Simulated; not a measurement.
# What a trial cell of ZrGeSe relaxes into

All numbers below come from DFT PBE, scalar-relativistic, plane waves, PAW. Cutoff 420 eV, Γ-centred k mesh, Gaussian smearing, no spin polarisation in the final step.

ZrGeSe was placed on the sites of a reported MnNbSi cell (P-62m, No. 189), with Zr in place of Mn, Ge in place of Nb, Se in place of Si, at a guessed volume.

```xyz
9
Lattice="7.0857 0.0000 0.0000 -3.5428 6.1364 0.0000 0.0000 0.0000 3.9239" Properties=species:S:1:pos:R:3 pbc="T T T"
Zr    1.7147    0.0000    0.0000
Zr    2.6855    4.6514    0.0000
Zr   -0.8574    1.4850    0.0000
Ge    4.1735    0.0000    1.9619
Ge    1.4561    2.5221    1.9619
Ge   -2.0867    3.6143    1.9619
Se    0.0000    4.0909    0.0000
Se    3.5428    2.0455    0.0000
Se    0.0000    0.0000    1.9619
```

Cell and atoms relax at zero pressure; the relaxation can't lower the symmetry of the start. After a coarse first stage the cell is made exact in the group found at 0.06 Å.

Energies over the elements count from the elements' standard structures at the same level, with no empirical corrections.

Task: Which crystal results?

Result: It keeps P-62m (No. 189). Conventional cell: a = 7.739 Å, c = 3.413 Å. Zr is coordinated by 4 Se at 2.77–2.80 Å, 6 Ge at 3.05–3.18 Å and 2 Zr at 3.41 Å; around Ge lie 5 Se at 2.95–2.98 Å, 6 Zr at 3.05–3.18 Å and 2 Ge at 3.41 Å; Se on Wyckoff site c (2 atoms of the primitive cell) is coordinated by 3 Zr at 2.77 Å, 6 Ge at 2.95 Å and 2 Se at 3.41 Å; around Se on Wyckoff site b (1 atom of the primitive cell) lie 6 Zr at 2.80 Å, 3 Ge at 2.98 Å and 2 Se at 3.41 Å.

```
Zr Ge Se
1.0
     7.73921    0.00000    0.00000
    -3.86960    6.70235    0.00000
     0.00000    0.00000    3.41268
Zr Ge Se
3 3 3
Direct
  0.28736 0.00000 0.00000
  0.71264 0.71264 0.00000
  0.00000 0.28736 0.00000
  0.61432 0.00000 0.50000
  0.38568 0.38568 0.50000
  0.00000 0.61432 0.50000
  0.33333 0.66667 0.00000
  0.66667 0.33333 0.00000
  0.00000 0.00000 0.50000
```

Task: What are its volume, energy, density and gap?

Result: The volume per atom is 19.67 Å³, the density is 6.83 g/cm³ and the energy over the elements is -0.49 eV/atom. The gap on the 6×6×12 mesh is 0 eV (a metal).

The final run used a 6×6×12 mesh on its 9-atom cell and 0.10 eV smearing. For metals, differences of a few meV/atom aren't resolved. Symmetry constrained the relaxation, so the result can be a saddle point.

Cost: 4 runs of about 19 core-minutes in all, on Arm Neoverse N1 (shared hosts).